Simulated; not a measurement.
# A defect in a wire: Al wire along [100], 7 atoms a period, Ti in place of one Al, part 2 of 5

Aim: how much does this defect scatter, and at which energies?

DFT PBE, plane waves, PAW; relaxation of a wire's period (the session's first sound run).

So far. Step 2 (Relaxation of atoms and period): The cell's length comes to 2.617 Å with spin left out. That is -35 % against the start, more than a small adjustment. 7 contacts a cell pass between under 1.1 and over 1.27 times the sum of covalent radii, so the wire has rearranged from the shape that names it.

**3. The wire at its relaxed period**

This step: DFT PBE, plane waves, PAW; channels and complex bands of a perfect wire.

At the relaxed period the Bloch states of the perfect wire are found at each energy: those that move forward count the open channels, and those that decay describe how a disturbance dies away inside the wire itself. An energy step of 0.035 eV is under the 0.039 eV that the program asks for its thermal average at 300 K.

The input, input.yaml:

```yaml
crystal:
  lattice:
    - [10.84, 0.0, 0.0]
    - [0.0, 10.84, 0.0]
    - [0.0, 0.0, 2.6169217598]
  atoms:
    - { symbol: Al, position: [0.287712618, 0.681182165, 0.0] }
    - { symbol: Al, position: [0.5, 0.537283233, 0.0] }
    - { symbol: Al, position: [0.712287382, 0.681182165, 0.0] }
    - { symbol: Al, position: [0.284202599, 0.444367212, 0.5] }
    - { symbol: Al, position: [0.5, 0.302694393, 0.5] }
    - { symbol: Al, position: [0.5, 0.781617346, 0.5] }
    - { symbol: Al, position: [0.715797401, 0.444367212, 0.5] }
kpoints:
  mp_grid: { grid: [1, 1, 31] }
scf:
  occupations: { method: fermi_dirac, width: 0.05 }
hamiltonian:
  xc: pbe
output:
  transmission:
    e_range: [-1.26, 1.26]
    de: 0.035
    kmesh: [1, 1]
    reduced_basis: true
    leads: [[0, 0]]
basis:
  ecutwfc: "350 eV"
```

On the command line:

```bash
dft run input.yaml --threads 4 --pin off --max-ram 16384MiB --backend cpu --events-out ev --progress --plain --runs-dir out
```

Numbers of over 12 decimals in the logs are rounded to 6 here.

Log:

```text
Warning: basis.ecutwfc = 350 eV is below the records' recommended 420 eV, and the density's cutoff is lower with it unless basis.ecutrho_ratio is high enough to keep the records' density cutoff: compare with a run at a higher cutoff
[...]
Crystal: 7 atoms, lattice volume = 307.503 Å³
Basis set: ecut = 350 eV, 4483 PW (Γ)
Bands: 18, of which v1, the nominal top of the filled ones, is band 11 counted from 1 (10 counted from 0)
Symmetry: 4 space group operations
[...]
k-points: 16 of 31
[...]
SCF iter   1: F=—  HF=-3758.587709 eV  |F-HF|=—  |Δ(HF+E_count)|=         —  Δρ=2.07e-3  dr2=5.92e-2  ethr=1.77e-3  ⟨swp⟩=9.7  Hψ=2126  notcnv=0
[...]
SCF iter   7: F=-3758.589413 eV  HF=-3758.589413 eV  |F-HF|=3.43e-8  |Δ(HF+E_count)|=   3.44e-8  Δρ=1.94e-6  dr2=5.15e-8  ethr=4.76e-10  ⟨swp⟩=8.0  Hψ=1031  notcnv=0
SCF 1 converged in 7 iterations: F = -3758.589413 eV  dr2 = 5.15e-8
[...]
transmission: 3 of 18 steps passed
transmission: 6 of 18 steps passed
[...]
transmission: 18 of 18 steps passed
SCF converged after 7 iterations
Free energy (F): -3758.589413 eV
[...]
Internal energy: -3758.557611 eV  (E = F + TS)
E sigma→0 (E₀):  -3758.573512 eV
Entropy (-TS):   -0.031802 eV (-4.543 meV/atom)
Fermi energy:    0.562148 eV
[...]
--- Band table (eV; the first three rows and the last of 16) ---
  k-point 0: bands = [... 7 lower, -2.0920, -1.7461, -1.6766, 0.0129, 0.0366, 1.2394, 1.4992, 2.0375, ... 3 higher]
  k-point 1: bands = [... 7 lower, -2.0712, -1.7252, -1.6557, 0.0338, 0.0570, 1.2602, 1.5201, 2.0580, ... 3 higher]
  k-point 2: bands = [... 7 lower, -2.0085, -1.6620, -1.5926, 0.0968, 0.1191, 1.3226, 1.5829, 2.1200, ... 3 higher]
  k-point 15: bands = [... 7 lower, -0.2808, -0.0233, 0.3710, 0.5636, 1.1001, 1.9235, 2.5800, 2.6697, ... 3 higher]
--- Transmission ---
  basis      : 861 plane waves across, 3 finite elements along
  points     : 1, standing for a mesh of 1 x 1
  filling    : by the input's occupations and mesh, since the crystals that have channels conduct as metals do. If one of these is a semiconductor, that mesh has misplaced its level
  energies   : 73 from -1.260000 to 1.260000 eV about the Fermi level, 0.035000 eV apart; the leads are filled to 0.000000 eV, and channels, transmission and decay are at 0.000000 eV
  crystal 0  : Al7, at the sites [0, 0], period 2.6169 Å: whole cells are its period
    offset         : up to 0.0000 Å between an atom of the period and one for which it stands
    filled         : 12.8 meV under the level at which it is neutral
    channels       : 1.000000e1 a spin
    conductance    : 4.9264e14 S/m² at 300 K; may be off by some 0.1 % by where its bands' edges are placed, 8.5 % from the distance to neutral
```

Run time: 1.7 min. Hardware: 4 threads of Arm Neoverse V1, shared host; peak memory 1.3 GiB; 6 min of CPU time.

Numbers from this step:

```
energy at zero smearing                                  : -3758.5735 eV
channels at the energy nearest the Fermi level, one spin : 10
conductance of the lead as this run defines it           : 7.471 G₀
band gap                                                 : 0 eV
```

Table of open channels of the lead, one spin by energy, zero at the Fermi level:

energy (eV), open channels of the lead, one spin and a bar from the least value:
```
   -1.190        5.0 
   -1.085        5.0 
   -1.015        7.0 ##########
   -0.910        7.0 ##########
   -0.805        7.0 ##########
   -0.700        9.0 ####################
   -0.595        6.0 #####
   -0.490        7.0 ##########
   -0.385        6.0 #####
   -0.315        6.0 #####
   -0.210        6.0 #####
   -0.105        6.0 #####
    0.000       10.0 #########################
    0.105        9.0 ####################
    0.210        9.0 ####################
    0.315        7.0 ##########
    0.385        5.0 
    0.490        8.0 ###############
    0.595       10.0 #########################
    0.700       11.0 ##############################
    0.805        7.0 ##########
    0.910        7.0 ##########
    1.015        8.0 ###############
    1.085        8.0 ###############
    1.190        8.0 ###############
```

The slowest values at each energy, most degenerate partners merged, listed up to 1.5 1/Å. The Im kz of the slowest decaying states by energy, zero at the Fermi level:

```
energy (eV)  decay 1 (Å⁻¹)  decay 2 (Å⁻¹)  decay 3 (Å⁻¹)  decay 4 (Å⁻¹)
      -1.26         0.0343         0.0562          0.449          0.459
      -1.16         0.0263         0.0301         0.0577          0.415
      -1.05         0.0463         0.0551          0.377          0.388
      -0.94         0.0476          0.054          0.335          0.347
      -0.84         0.0311         0.0568          0.287          0.300
      -0.77         0.0562          0.250          0.264          0.637
      -0.67        0.00283        0.00326         0.0503          0.180
      -0.56         0.0178         0.0251         0.0371         0.0486
      -0.46         0.0154         0.0156         0.0448         0.0458
      -0.35         0.0318         0.0480         0.0497          0.538
      -0.24         0.0352         0.0453         0.0491          0.510
      -0.14         0.0313         0.0368         0.0431          0.480
      -0.04        0.00944         0.0147         0.0164         0.0260
       0.00        0.00918          0.438          0.513          0.646
       0.04        0.00271         0.0237          0.426          0.503
       0.14         0.0198         0.0367          0.390          0.473
       0.24         0.0252         0.0355          0.350          0.441
       0.35         0.0213         0.0257         0.0362          0.305
       0.46        0.00954         0.0465          0.251          0.369
       0.56         0.0502          0.182          0.326          0.510
       0.67         0.0492         0.0562          0.277          0.480
       0.77         0.0140         0.0220         0.0433          0.217
       0.84         0.0242         0.0310         0.0354          0.165
       0.94         0.0258         0.0338         0.0369          0.389
       1.05         0.0132         0.0319         0.0375          0.349
       1.16         0.0193         0.0331         0.0333          0.303
       1.26        0.00488         0.0206         0.0466          0.248
```

By hand: the program gives 4.9264 × 10^14 S/m² over the cell's cross-section of 117.51 Å² = 1.175 × 10^-18 m², so one cell conducts 5.789 × 10^-4 S. Divided by G0 = 2e²/h = 7.748 × 10^-5 S this is 7.47 G0, a resistance of 1.73 kΩ.

At the computed energy nearest the Fermi level there are 10 channels a spin, and the thermal average gives 7.47 G₀.

(Continued in part 3 of 5.)

[Logs are printed without paths, hosts, clocks, repeated set-up lines and the standing remarks that a program may print on its own settings, such as how far it seeks lower states.]

[Hosts, paths, dates, database ids (printed as entryN), source tags and the programs' standing remarks are cut or masked in the printed files.]
